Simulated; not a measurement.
Input

```yaml
crystal:
  lattice:
    - [-2.4185932053, 2.4185932053, 1.3205518901]
    - [2.4185932053, -2.4185932053, 1.3205518901]
    - [2.4185932053, 2.4185932053, -1.3205518901]
  atoms:
    - { symbol: Pd, position: [0.0, 0.0, 0.0], spin: 0.5 }
    - { symbol: Pd, position: [0.75, 0.25, 0.5], spin: 0.5 }
hamiltonian:
  xc: r2scan
  pseudopotentials:
    kind: paw
    paw:
      Pd: "pseudopotentials/Pd.paw"
basis:
  ecutwfc: 500
  fft_grid_basis: typed
kpoints:
  mp_grid: { grid: [13, 13, 9], shift: [0, 0, 0] }
magnetization:
  spin_polarized: true
scf:
  occupations: { method: fermi_dirac, width: 0.05 }
relax:
  max_steps: 60
  f_tol: 0.01
  cell: {}
output:
  write_density: true
  write_potential: true
  elf: true
  volumetric_format: npy
```

and its output:

```
Warning: crystal.symmetry: narrowed to the stabiliser of the k-point mesh — unitary ops 16 → 4; excluded 12 operations that carry a point of the 13×13×9 mesh (shift [0, 0, 0]) off the mesh (the run samples exactly the mesh kpoints.mp_grid names, as under crystal.symmetry.detect: false, and its converged state has the mesh's symmetry, not the crystal's; ε∞, the Born charges and the force constants of a linear response (`dielectric:` by the response, `phonons.method: dfpt`) are averaged over those of the crystal's operations that the state keeps within a tolerance, where `mesh_tensors`, `unaveraged_element` or `gamma_mean_max_change_ev_ang2` stands beside them; a row that `dielectric.field_direction` solves alone is averaged likewise, with nothing beside; a Γ-centred mesh of equal divisions is mapped onto itself by every operation and keeps the whole group, as does a half-shifted one under kpoints.further_shifts: images)
Engine: dft, x86_64-unknown-linux-gnu
Pseudopotentials: kind: paw
Pseudopotential: Pd, paw, valence charge 18, recommended cutoff 500 eV (meta_gga) 
Functional definition: r2SCAN
  parameter k0 = 0.174
  parameter k1 = 0.065
  parameter a1 = 4.9479
  exchange = r2scan_x(k0 = k0, k1 = k1, a1 = a1)
  correlation = r2scan_c
Crystal: 2 atoms, lattice volume = 30.899 Å³
Basis set: ecut = 500 eV, 789 PW (Γ), exchange–correlation on 108×108×108 points (64 copies of the dense FFT grid, shifted against one another)
Bands: 23, of which v1, the nominal top of the filled ones, is band 18 counted from 1 (17 counted from 0)
Symmetry: 4 space group operations
k-points: 413 of 1521
Non-local potential: Pd, projectors of the file, l = 0: 2, l = 1: 2, l = 2: 2, l = 3: 1
PAW form: soft (Blöchl's): semilocal exchange-correlation on the pseudo side does not see the compensation charge
PAW frozen core: Pd, regenerated for the run's functional (the file was generated under x = pbe(κ = 0.804, μ = 0.2195149727645171), c = pbe(β = 0.06672455060314922))
PAW one-centre angular grid: Pd, 590 points (default); XC on 160 Gauss nodes
Initial density: superposition of atomic densities (chi_scale 0.1, normalization cell)
Starting moments: Σ|m| = 1 μB on 2 of 2 sites
Initial wavefunctions: pseudopotential atomic-orbital guess
Functional: x = r2scan, c = r2scan; τ floored in thin density (d = 2e-4 eV/Å³)
SCF iter   1: F=—  HF=-13971.828267 eV  |F-HF|=—  |Δ(HF+E_count)|=         —  Δρ=7.77e-2 (↑7.77e-2 ↓5.01e-2)  dr2=4.83e0  dr2_τ=2.32e-2  dr2_m=9.67e-2  M=0.462 μB ∫|m|=0.481 μB  β_m=0.30  ethr=3.10e-3  ⟨swp⟩=5.0  Hψ=74677  notcnv=0
spin=Collinear: Kerker preconditioning applied to the charge; magnetization (m = ρ↑ − ρ↓) channel mixes plain (no charge-response kernel on spin).
SCF iter   2: F=—  HF=-13970.979352 eV  |F-HF|=—  |Δ(HF+E_count)|=   8.49e-1  Δρ=4.84e-2 (↑4.84e-2 ↓2.87e-2)  dr2=1.65e0  dr2_τ=2.02e-2  dr2_m=6.67e-2  M=0.390 μB ∫|m|=0.414 μB  β_m=0.30  ethr=3.10e-3  ⟨swp⟩=2.9  Hψ=39058  notcnv=0  defer=230  κ⁻¹=1.0e0(r=1)
SCF iter   3: F=—  HF=-13970.664570 eV  |F-HF|=—  |Δ(HF+E_count)|=   3.15e-1  Δρ=1.85e-2 (↑1.63e-2 ↓1.85e-2)  dr2=8.60e-2  dr2_τ=9.19e-3  dr2_m=4.63e-2  M=0.327 μB ∫|m|=0.355 μB  β_m=0.30  ethr=3.10e-3  ⟨swp⟩=2.1  Hψ=31000  notcnv=0  defer=230  κ⁻¹=1.5e-3(r=2)
SCF iter   4: F=—  HF=-13970.728362 eV  |F-HF|=—  |Δ(HF+E_count)|=   6.38e-2  Δρ=1.40e-2 (↑8.27e-3 ↓1.40e-2)  dr2=1.61e-2  dr2_τ=9.86e-4  dr2_m=3.16e-2  M=0.283 μB ∫|m|=0.311 μB  β_m=0.30  ethr=2.39e-4  ⟨swp⟩=2.9  Hψ=41483  notcnv=0  defer=269  κ⁻¹=5.9e-5(r=3)
SCF iter   5: F=—  HF=-13970.733803 eV  |F-HF|=—  |Δ(HF+E_count)|=   5.44e-3  Δρ=1.04e-2 (↑1.04e-2 ↓7.56e-3)  dr2=3.88e-3  dr2_τ=5.54e-4  dr2_m=2.22e-2  M=0.244 μB ∫|m|=0.272 μB  β_m=0.30  ethr=4.46e-5  ⟨swp⟩=2.3  Hψ=33807  notcnv=0  defer=269  κ⁻¹=2.5e-5(r=4)
...
SCF iter  18: F=—  HF=-13971.234230 eV  |F-HF|=—  |Δ(HF+E_count)|=   3.31e-5  Δρ=2.17e-4 (↑2.17e-4 ↓2.09e-4)  dr2=1.92e-6  dr2_τ=1.15e-6  dr2_m=1.17e-5  M=0.156 μB ∫|m|=0.168 μB  β_m=1.20  ethr=1.55e-10  ⟨swp⟩=3.0  Hψ=42528  notcnv=0  defer=1  κ⁻¹=6.4e-1(r=3)
SCF iter  19: F=—  HF=-13971.234372 eV  |F-HF|=—  |Δ(HF+E_count)|=   1.42e-4  Δρ=2.33e-4 (↑2.26e-4 ↓2.33e-4)  dr2=1.34e-6  dr2_τ=1.37e-6  dr2_m=1.38e-5  M=0.202 μB ∫|m|=0.217 μB  β_m=1.20  ethr=1.55e-10  ⟨swp⟩=4.1  Hψ=54691  notcnv=0  defer=1
Mixer restart at iter 19: flushing history
SCF iter  20: F=—  HF=-13971.234405 eV  |F-HF|=—  |Δ(HF+E_count)|=   3.27e-5  Δρ=2.41e-4 (↑2.38e-4 ↓2.41e-4)  dr2=9.12e-7  dr2_τ=1.50e-6  dr2_m=1.54e-5  M=0.209 μB ∫|m|=0.225 μB  β_m=1.20  ethr=1.55e-10  ⟨swp⟩=3.1  Hψ=41702  notcnv=0  defer=1
SCF iter  21: F=—  HF=-13971.234464 eV  |F-HF|=—  |Δ(HF+E_count)|=   5.92e-5  Δρ=2.90e-4 (↑2.90e-4 ↓2.78e-4)  dr2=4.45e-7  dr2_τ=3.29e-6  dr2_m=2.21e-5  M=0.223 μB ∫|m|=0.240 μB  β_m=1.20  ethr=1.55e-10  ⟨swp⟩=3.2  Hψ=48206  notcnv=0  defer=1  κ⁻¹=1.0e0(r=1)
SCF iter  22: F=—  HF=-13971.234569 eV  |F-HF|=—  |Δ(HF+E_count)|=   1.04e-4  Δρ=2.77e-4 (↑2.77e-4 ↓2.57e-4)  dr2=6.52e-7  dr2_τ=2.17e-6  dr2_m=1.92e-5  M=0.247 μB ∫|m|=0.266 μB  β_m=1.20  ethr=1.55e-10  ⟨swp⟩=3.0  Hψ=49388  notcnv=0  defer=1
Mixer restart at iter 22: flushing history
SCF iter  23: F=—  HF=-13971.234599 eV  |F-HF|=—  |Δ(HF+E_count)|=   2.98e-5  Δρ=2.57e-4 (↑2.57e-4 ↓2.44e-4)  dr2=4.49e-7  dr2_τ=1.71e-6  dr2_m=1.70e-5  M=0.255 μB ∫|m|=0.274 μB  β_m=1.20  ethr=1.55e-10  ⟨swp⟩=3.0  Hψ=42188  notcnv=0  defer=1  κ⁻¹=1.0e0(r=1)
SCF iter  24: F=—  HF=-13971.234659 eV  |F-HF|=—  |Δ(HF+E_count)|=   5.99e-5  Δρ=2.39e-4 (↑2.39e-4 ↓2.34e-4)  dr2=2.63e-7  dr2_τ=1.49e-6  dr2_m=1.52e-5  M=0.269 μB ∫|m|=0.290 μB  β_m=1.20  ethr=1.55e-10  ⟨swp⟩=3.4  Hψ=46188  notcnv=0  defer=1  κ⁻¹=2.6e-1(r=2)
SCF iter  25: F=—  HF=-13971.234956 eV  |F-HF|=—  |Δ(HF+E_count)|=   2.97e-4  Δρ=1.28e-4 (↑1.22e-4 ↓1.28e-4)  dr2=7.17e-7  dr2_τ=3.65e-7  dr2_m=3.63e-6  M=0.343 μB ∫|m|=0.371 μB  β_m=1.20  ethr=1.55e-10  ⟨swp⟩=9.0  Hψ=148168  notcnv=0  κ⁻¹=1.2e-2(r=3)
SCF iter  26: F=—  HF=-13971.235062 eV  |F-HF|=—  |Δ(HF+E_count)|=   1.06e-4  Δρ=1.62e-4 (↑1.54e-4 ↓1.62e-4)  dr2=2.88e-7  dr2_τ=5.08e-7  dr2_m=6.64e-6  M=0.358 μB ∫|m|=0.388 μB  β_m=1.20  ethr=1.55e-10  ⟨swp⟩=3.1  Hψ=47933  notcnv=0  defer=2  κ⁻¹=7.1e-3(r=4)
SCF iter  27: F=—  HF=-13971.235185 eV  |F-HF|=—  |Δ(HF+E_count)|=   1.23e-4  Δρ=9.65e-5 (↑9.65e-5 ↓3.50e-5)  dr2=1.05e-6  dr2_τ=2.91e-8  dr2_m=3.68e-7  M=0.404 μB ∫|m|=0.438 μB  β_m=1.20  ethr=1.55e-10  ⟨swp⟩=8.9  Hψ=145651  notcnv=0  κ⁻¹=2.2e-3(r=5)
SCF iter  28: F=—  HF=-13971.235197 eV  |F-HF|=—  |Δ(HF+E_count)|=   1.21e-5  Δρ=1.15e-4 (↑1.15e-4 ↓1.11e-4)  dr2=6.63e-8  dr2_τ=2.56e-7  dr2_m=3.51e-6  M=0.400 μB ∫|m|=0.434 μB  β_m=1.20  ethr=1.55e-10  ⟨swp⟩=4.8  Hψ=117748  notcnv=0  κ⁻¹=1.4e-3(r=6)
SCF iter  29: F=—  HF=-13971.235218 eV  |F-HF|=—  |Δ(HF+E_count)|=   2.15e-5  Δρ=8.11e-5 (↑8.11e-5 ↓5.47e-5)  dr2=2.87e-7  dr2_τ=6.73e-8  dr2_m=1.02e-6  M=0.435 μB ∫|m|=0.473 μB  β_m=1.20  ethr=1.55e-10  ⟨swp⟩=8.8  Hψ=146239  notcnv=0  κ⁻¹=5.4e-4(r=7)
SCF iter  30: F=—  HF=-13971.235218 eV  |F-HF|=—  |Δ(HF+E_count)|=   5.56e-7  Δρ=7.80e-5 (↑7.80e-5 ↓6.10e-5)  dr2=1.23e-7  dr2_τ=8.24e-8  dr2_m=1.23e-6  M=0.437 μB ∫|m|=0.475 μB  β_m=1.20  ethr=1.55e-10  ⟨swp⟩=5.0  Hψ=109911  notcnv=0  κ⁻¹=7.2e-5(r=8)
SCF iter  31: F=—  HF=-13971.235221 eV  |F-HF|=—  |Δ(HF+E_count)|=   3.61e-6  Δρ=3.24e-5 (↑3.24e-5 ↓2.33e-5)  dr2=3.68e-8  dr2_τ=1.30e-8  dr2_m=1.92e-7  M=0.422 μB ∫|m|=0.458 μB  ethr=1.55e-10  ⟨swp⟩=4.8  Hψ=122123  notcnv=0
Mixer restart at iter 31: flushing history
iteration 31: the SCF's residuals had fallen too slowly under its mixing. It goes on by minimising its free energy, and can end on another state than longer mixing would; under `scf.algorithm: density_mixing` no SCF does so, but by `scf.convergence.dm_fallback`
SCF iter  32: F=—  HF=-13971.235222 eV  |F-HF|=—  |Δ(HF+E_count)|=   6.13e-7  Δρ=8.69e-6 (↑8.69e-6 ↓7.12e-6)  dr2=7.34e-9  dr2_τ=1.16e-9  dr2_m=1.62e-8  M=0.425 μB ∫|m|=0.462 μB  ethr=1.02e-10  ⟨swp⟩=5.0  Hψ=158515  notcnv=0
SCF iter  33: F=-13971.235222 eV  HF=-13971.235222 eV  |F-HF|=8.88e-10  |Δ(HF+E_count)|=   5.01e-8  Δρ=1.35e-6 (↑9.30e-7 ↓1.35e-6)  dr2=1.14e-9  dr2_τ=4.08e-11  dr2_m=6.31e-11  M=0.426 μB ∫|m|=0.463 μB  ethr=2.04e-11  ⟨swp⟩=4.0  Hψ=96838  notcnv=0
```

The run was cut off at its time limit.
